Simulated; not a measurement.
Theory: DFT PBE, scalar-relativistic, plane waves, PAW. All cells share a 420 eV cutoff and Γ-centred k meshes spaced at most about 0.3 Å⁻¹ (about 0.25 or finer for metals, 2π included). No spin polarisation.

These are static total energies at zero pressure.

Compare these two cells of Si3S2, each relaxed at this level.

A.

```
Si S
1.0
    -2.42387    2.42387    3.66474
     2.42387   -2.42387    3.66474
     2.42387    2.42387   -3.66474
Si S
3 2
Direct
  0.66825 0.66825 0.00000
  0.33175 0.33175 0.00000
  0.00000 0.00000 0.00000
  0.75000 0.25000 0.50000
  0.25000 0.75000 0.50000
```

B.

```
Si S
1.0
     3.94860    0.00000    0.00000
     1.39046    4.98670    0.00000
     1.49504    0.93158    4.87780
Si S
3 2
Direct
  0.00000 0.00000 0.00000
  0.49589 0.75990 0.24245
  0.50411 0.24010 0.75755
  0.56715 0.30036 0.29885
  0.43285 0.69964 0.70115
```

Task: Which would you expect to be lower, and how large is the difference?

Result: B is lower, by 0.37 eV/atom. A has space group I4/mmm (No. 139), 17.2 Å³/atom and no gap on its mesh; B has space group P-1 (No. 2), 19.2 Å³/atom and no gap. Counting S atoms around Si (those within 1.25 times the shortest such distance or 1.15 times the sum of covalent radii; the shortest distance is added where it is long for a bond; a slash parts the counts of unlike sites), A has Si 4/8 from 3.0 Å and B has Si 2. A and B both hold Si–Si chains. The lower one is the more open, so pressure narrows the difference. Origin: A, invented; B, invented, then shaken at random and relaxed again.

Cells relaxed within their symmetry can be saddle points.
